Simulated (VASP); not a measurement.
# Find the fault: H₂Te, infrared and Raman spectrum of a molecule in a box

H₂Te, molecule in box, 3 atoms in the cell. RPBE, infrared and Raman spectrum of a molecule; PAW potentials Te, H (PBE set).

The run ends normally, but its results are wrong: Raman activities off by up to 6527 % of the largest value; infrared intensities off by up to 807 % of the largest value; vibrations off by up to 34.2 cm⁻¹.

The input:

INCAR.step1:
```
  ALGO = Normal
  EDIFF = 1E-7
  ENCUT = 290
  GGA = RP
  IBRION = 6
  ISMEAR = 0
  LASPH = True
  LCHARG = False
  LEPSILON = True
  LREAL = False
  LWAVE = False
  NELM = 120
  NFREE = 2
  NSW = 1
  POTIM = 0.01
  PREC = Accurate
  SIGMA = 0.01
```

INCAR.step2, as INCAR.step1 but for:
```
- IBRION = 6
- NFREE = 2
- NSW = 1
- POTIM = 0.01
```

KPOINTS:
```
k-points
0
Gamma
  1 1 1
```

POSCAR.step1:
```
H2Te
 1.0000000000000000
     5.5000000000000000    0.0000000000000000    0.0000000000000000
     0.0000000000000000    5.5000000000000000    0.0000000000000000
     0.0000000000000000    0.0000000000000000    4.5000000000000000
 Te  H
   1   2
Direct
  0.6310698741089832  0.3769448264474272  0.5896909945677284
  0.5692243831756741  0.6758158159446866  0.5901446653595173
  0.3689301258910169  0.3241841840553134  0.4098553346404827
```

POSCAR.step2:
```
H2Te
 1.0000000000000000
     5.5000000000000000    0.0000000000000000    0.0000000000000000
     0.0000000000000000    5.5000000000000000    0.0000000000000000
     0.0000000000000000    0.0000000000000000    4.5000000000000000
 Te  H
   1   2
Direct
  0.6310768260364571  0.3769029043498072  0.5896903536338486
  0.5682446053888870  0.6811369085191556  0.5901522816218223
  0.3690274337983886  0.3241891877169006  0.4099306672436654
```

POSCAR.step3:
```
H2Te
 1.0000000000000000
     5.5000000000000000    0.0000000000000000    0.0000000000000000
     0.0000000000000000    5.5000000000000000    0.0000000000000000
     0.0000000000000000    0.0000000000000000    4.5000000000000000
 Te  H
   1   2
Direct
  0.6310629221815092  0.3769867485450473  0.5896916355016082
  0.5702041609624614  0.6704947233702178  0.5901370490972121
  0.3688328179836451  0.3241791803937261  0.4097800020373000
```

POSCAR.step4:
```
H2Te
 1.0000000000000000
     5.5000000000000000    0.0000000000000000    0.0000000000000000
     0.0000000000000000    5.5000000000000000    0.0000000000000000
     0.0000000000000000    0.0000000000000000    4.5000000000000000
 Te  H
   1   2
Direct
  0.6311061692835738  0.3769511545025461  0.5897159732836840
  0.5692402036561759  0.6759353877013360  0.5901974081419835
  0.3642996201084495  0.3232585881545302  0.4066270620076242
```

POSCAR.step5:
```
H2Te
 1.0000000000000000
     5.5000000000000000    0.0000000000000000    0.0000000000000000
     0.0000000000000000    5.5000000000000000    0.0000000000000000
     0.0000000000000000    0.0000000000000000    4.5000000000000000
 Te  H
   1   2
Direct
  0.6310335789343925  0.3769384983923084  0.5896660158517729
  0.5692085626951725  0.6756962441880374  0.5900919225770509
  0.3735606316735843  0.3251097799560965  0.4130836072733413
```

POSCAR.step6:
```
H2Te
 1.0000000000000000
     5.5000000000000000    0.0000000000000000    0.0000000000000000
     0.0000000000000000    5.5000000000000000    0.0000000000000000
     0.0000000000000000    0.0000000000000000    4.5000000000000000
 Te  H
   1   2
Direct
  0.6311024303953033  0.3769210309321122  0.5897081032530330
  0.5659512333304401  0.6751963724193272  0.5876909274261432
  0.3680591139076791  0.3278374437626025  0.4101357684730273
```

POSCAR.step7:
```
H2Te
 1.0000000000000000
     5.5000000000000000    0.0000000000000000    0.0000000000000000
     0.0000000000000000    5.5000000000000000    0.0000000000000000
     0.0000000000000000    0.0000000000000000    4.5000000000000000
 Te  H
   1   2
Direct
  0.6310373178226630  0.3769686219627422  0.5896738858824239
  0.5724975330209083  0.6764352594700462  0.5925984032928914
  0.3698011378743547  0.3205309243480242  0.4095749008079381
```

Commands (each step's output is kept before the next begins):
```
cat potpaw_PBE.64/Te/POTCAR potpaw_PBE.64/H/POTCAR > POTCAR
cp INCAR.step1 INCAR
cp POSCAR.step1 POSCAR
mpirun -np 4 vasp_std > vasp.out
rm WAVECAR CHG
cp INCAR.step2 INCAR
cp POSCAR.step2 POSCAR
mpirun -np 4 vasp_std > vasp.out
rm WAVECAR CHG
cp POSCAR.step3 POSCAR
mpirun -np 4 vasp_std > vasp.out
rm WAVECAR CHG
cp POSCAR.step4 POSCAR
mpirun -np 4 vasp_std > vasp.out
rm WAVECAR CHG
cp POSCAR.step5 POSCAR
mpirun -np 4 vasp_std > vasp.out
rm WAVECAR CHG
cp POSCAR.step6 POSCAR
mpirun -np 4 vasp_std > vasp.out
rm WAVECAR CHG
cp POSCAR.step7 POSCAR
mpirun -np 4 vasp_std > vasp.out
```

## Answer

Cause: box so small that images touch. The molecule overlaps its periodic images.

Changes that mend it:
```
(POSCAR.step1)
-     5.5000000000000000    0.0000000000000000    0.0000000000000000
-     0.0000000000000000    5.5000000000000000    0.0000000000000000
-     0.0000000000000000    0.0000000000000000    4.5000000000000000
+     9.5000000000000000    0.0000000000000000    0.0000000000000000
+     0.0000000000000000    9.5000000000000000    0.0000000000000000
+     0.0000000000000000    0.0000000000000000    8.5000000000000000
-  0.6310698741089832  0.3769448264474272  0.5896909945677284
-  0.5692243831756741  0.6758158159446866  0.5901446653595173
-  0.3689301258910169  0.3241841840553134  0.4098553346404827
+  0.5758825586946744  0.4287575311011420  0.5474834677123268
+  0.5400772744701271  0.6017881039679764  0.5477236463668033
+  0.4241174413053255  0.3982118960320235  0.4522763536331967
(POSCAR.step2)
-     5.5000000000000000    0.0000000000000000    0.0000000000000000
-     0.0000000000000000    5.5000000000000000    0.0000000000000000
-     0.0000000000000000    0.0000000000000000    4.5000000000000000
+     9.5000000000000000    0.0000000000000000    0.0000000000000000
+     0.0000000000000000    9.5000000000000000    0.0000000000000000
+     0.0000000000000000    0.0000000000000000    8.5000000000000000
-  0.6310768260364571  0.3769029043498072  0.5896903536338486
-  0.5682446053888870  0.6811369085191556  0.5901522816218223
-  0.3690274337983886  0.3241891877169006  0.4099306672436654
+  0.5758697135522313  0.4287386064054494  0.5474733447272256
+  0.5396622627889202  0.6037776815110744  0.5477245146652342
+  0.4261644527284405  0.3986268070624002  0.4535621278404448
(POSCAR.step3)
-     5.5000000000000000    0.0000000000000000    0.0000000000000000
-     0.0000000000000000    5.5000000000000000    0.0000000000000000
-     0.0000000000000000    0.0000000000000000    4.5000000000000000
+     9.5000000000000000    0.0000000000000000    0.0000000000000000
+     0.0000000000000000    9.5000000000000000    0.0000000000000000
+     0.0000000000000000    0.0000000000000000    8.5000000000000000
-  0.6310629221815092  0.3769867485450473  0.5896916355016082
-  0.5702041609624614  0.6704947233702178  0.5901370490972121
-  0.3688328179836451  0.3241791803937261  0.4097800020373000
+  0.5758954038371176  0.4287764557968347  0.5474935906974280
+  0.5404922861513340  0.5997985264248784  0.5477227780683723
+  0.4220704298822106  0.3977969850016468  0.4509905794259487
(POSCAR.step4)
-     5.5000000000000000    0.0000000000000000    0.0000000000000000
-     0.0000000000000000    5.5000000000000000    0.0000000000000000
-     0.0000000000000000    0.0000000000000000    4.5000000000000000
+     9.5000000000000000    0.0000000000000000    0.0000000000000000
+     0.0000000000000000    9.5000000000000000    0.0000000000000000
+     0.0000000000000000    0.0000000000000000    8.5000000000000000
-  0.6311061692835738  0.3769511545025461  0.5897159732836840
-  0.5692402036561759  0.6759353877013360  0.5901974081419835
-  0.3642996201084495  0.3232585881545302  0.4066270620076242
+  0.5758998479746081  0.4287420961310765  0.5474919347259154
+  0.5396196937783972  0.6041283804570838  0.5477436031692009
+  0.4223780030927921  0.3978326342675895  0.4511802551754935
(POSCAR.step5)
-     5.5000000000000000    0.0000000000000000    0.0000000000000000
-     0.0000000000000000    5.5000000000000000    0.0000000000000000
-     0.0000000000000000    0.0000000000000000    4.5000000000000000
+     9.5000000000000000    0.0000000000000000    0.0000000000000000
+     0.0000000000000000    9.5000000000000000    0.0000000000000000
+     0.0000000000000000    0.0000000000000000    8.5000000000000000
-  0.6310335789343925  0.3769384983923084  0.5896660158517729
-  0.5692085626951725  0.6756962441880374  0.5900919225770509
-  0.3735606316735843  0.3251097799560965  0.4130836072733413
+  0.5758652694147407  0.4287729660712075  0.5474750006987382
+  0.5405348551618571  0.5994478274788690  0.5477036895644056
+  0.4258568795178590  0.3985911577964575  0.4533724520908999
(POSCAR.step6)
-     5.5000000000000000    0.0000000000000000    0.0000000000000000
-     0.0000000000000000    5.5000000000000000    0.0000000000000000
-     0.0000000000000000    0.0000000000000000    4.5000000000000000
+     9.5000000000000000    0.0000000000000000    0.0000000000000000
+     0.0000000000000000    9.5000000000000000    0.0000000000000000
+     0.0000000000000000    0.0000000000000000    8.5000000000000000
-  0.6311024303953033  0.3769210309321122  0.5897081032530330
-  0.5659512333304401  0.6751963724193272  0.5876909274261432
-  0.3680591139076791  0.3278374437626025  0.4101357684730273
+  0.5759011185668517  0.4287435252328474  0.5474928892528910
+  0.5381682490446213  0.6014060774510487  0.5465225787141744
+  0.4236660443489798  0.4003721679472267  0.4522789022824373
(POSCAR.step7)
-     5.5000000000000000    0.0000000000000000    0.0000000000000000
-     0.0000000000000000    5.5000000000000000    0.0000000000000000
-     0.0000000000000000    0.0000000000000000    4.5000000000000000
+     9.5000000000000000    0.0000000000000000    0.0000000000000000
+     0.0000000000000000    9.5000000000000000    0.0000000000000000
+     0.0000000000000000    0.0000000000000000    8.5000000000000000
-  0.6310373178226630  0.3769686219627422  0.5896738858824239
-  0.5724975330209083  0.6764352594700462  0.5925984032928914
-  0.3698011378743547  0.3205309243480242  0.4095749008079381
+  0.5758639988224972  0.4287715369694365  0.5474740461717627
+  0.5419862998956329  0.6021701304849041  0.5489247140194321
+  0.4245688382616713  0.3960516241168203  0.4522738049839562
```

The working inputs serve as the yardstick here. Their own meshes and cutoffs needn't be converged.

Timing: 3 timed runs behind this (inputs of 3 atoms) took 2.1 min to 3.1 h of wall time each, on 4 MPI ranks of Intel Xeon Platinum 8488C (Sapphire Rapids). Among them: RPBE relaxation, 3.1 h. The hosts were shared, so the times are rough.
